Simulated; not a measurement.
All numbers below come from DFT PBE, scalar-relativistic, plane waves, PAW. Settings: cutoff 420 eV, Γ-centred meshes spaced at most about 0.3 Å⁻¹ (2π included), Gaussian smearing. No spin polarisation.

Energies over the elements count from the elements' standard structures at the same level, with no fitted energy shifts.

Temperature and zero-point effects are left out. Kohn–Sham gaps at this level usually fall short of measured ones. The reference form of Se is held partly by dispersion forces, which this level lacks.

The competitors are the elements and 15 reference phases of this chemical system (from databases or known types, among them CdSe, CdSe2, Mg15Cd, Mg2Cd, Mg3Cd, Mg5Cd, Mg5Se, Mg7Cd), relaxed at the same level; other known phases may be missing.

Problem. Find a crystal containing Mg, Cd and Se that lies within 0.1 eV/atom of the hull of database phases or under it, with a gap near 0.3 eV.

Solution. Mg3Cd2Se5, space group I4/mmm (No. 139), at -0.926 eV/atom against the elements, with a gap of 0.33 eV on its mesh. Mg on a site of symmetry 4mm is surrounded by 6 Se at 2.73–2.80 Å; Mg on a site of symmetry 4/mmm is surrounded by 6 Se at 2.73–2.80 Å; Cd has 6 Se at 2.80–2.92 Å; Se on a site of symmetry 4mm has 5 Cd at 2.80–2.92 Å and 1 Mg at 2.80 Å; 2 more sites not described.

```
Mg Cd Se
1.0
    -1.98246    1.98246   14.04732
     1.98246   -1.98246   14.04732
     1.98246    1.98246  -14.04732
Mg Cd Se
3 2 5
Direct
  0.59734 0.59734 0.00000
  0.40266 0.40266 0.00000
  0.00000 0.00000 0.00000
  0.19901 0.19901 0.00000
  0.80099 0.80099 0.00000
  0.69718 0.69718 0.00000
  0.30282 0.30282 0.00000
  0.90299 0.90299 0.00000
  0.50000 0.50000 0.00000
  0.09701 0.09701 0.00000
```

The lowest competing mixture:

```csv
phase,space group,source,share of atoms,ΔE_f (eV/atom)
CdSe,F-43m (No. 216),Materials Project,0.4000,-0.633
MgSe,P6_3mc (No. 186),Materials Project,0.6000,-1.261
```

The candidate lies 84 meV/atom above it (83 meV/atom from unrounded values). The candidate matches no cell in the subsets of the Crystallography Open Database and the Materials Project at hand. It is metastable at best. Whether it is a true minimum wasn't tested by phonons. The answer needn't be unique; the calculation gave this one.
